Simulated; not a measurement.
## BaTiO3 — electric field gradients

The cell is an entry of the Crystallography Open Database (COD), ions relaxed with PBE at fixed cell.

```
Ba Ti O
1.0
     3.98410    0.00000    0.00000
     0.00000    2.83705    2.84580
     0.00000   -2.83705    2.84580
Ba Ti O
1 1 3
Cartesian
  0.0000 0.0000 0.0382
  1.9921 0.0000 2.9613
  0.0000 0.0000 2.7992
  1.9921 -1.3929 4.2044
  1.9921 1.3929 4.2044
```

Sites (sets of like atoms) are named by element and the number of their first atom in this list.

Computed with an electronic-structure code: DFT, r2SCAN, plane waves and PAW, scalar-relativistic, 500 eV cutoff, Γ-centred 8×8×8 k-points, Fermi–Dirac smearing 0.02 eV.

Conventions: |V_zz| ≥ |V_yy| ≥ |V_xx|, η = (V_xx − V_yy)/V_zz, C_Q = eQV_zz/h. Directions are in the Cartesian axes of the cell vectors above, for the atom listed; none is given where the gradient is under 0.02 or η is above 0.95.

| site | first atom | first shell | V_zz (10²¹ V/m²) | η | direction of V_zz (x, y, z) |
| --- | --- | --- | --- | --- | --- |
| Ba | 1 | 12 O at 2.76–2.93 Å | 0.56 | 0.61 | 1.00 0.00 0.00 |
| Ti | 2 | 6 O at 1.87–2.16 Å | 0.86 | 0.28 | 0.00 0.00 1.00 |
| O3 | 3 | 2 Ti at 2.00 Å, angle 171°; also 4 Ba at 2.76–2.93 Å | 3.16 | 0.01 | 1.00 0.00 0.00 |
| O4 | 4 | 2 Ti at 1.87–2.16 Å, angle 174°; also 4 Ba at 2.79–2.87 Å | 2.33 | 0.01 | 0.00 -0.69 0.72 |

At O3 and O4 V_zz points along the line of its two bonds (within 2°) in each case.

Without spin–orbit coupling (the program notes it for Ba) the gradients can shift by some per cent, and by up to a factor of two, as the program warns.

Timing: the run behind this (5 atoms in its input) took 30 s of wall time on one thread of Intel Xeon Platinum 8488C (Sapphire Rapids), with a peak memory of 0.62 GiB. The command was `dft run input.yaml --threads 1 --pin off --max-ram 3072MiB --backend cpu --events-out ev --progress --plain --runs-dir out`. The host was shared with other jobs. The program was a development build.
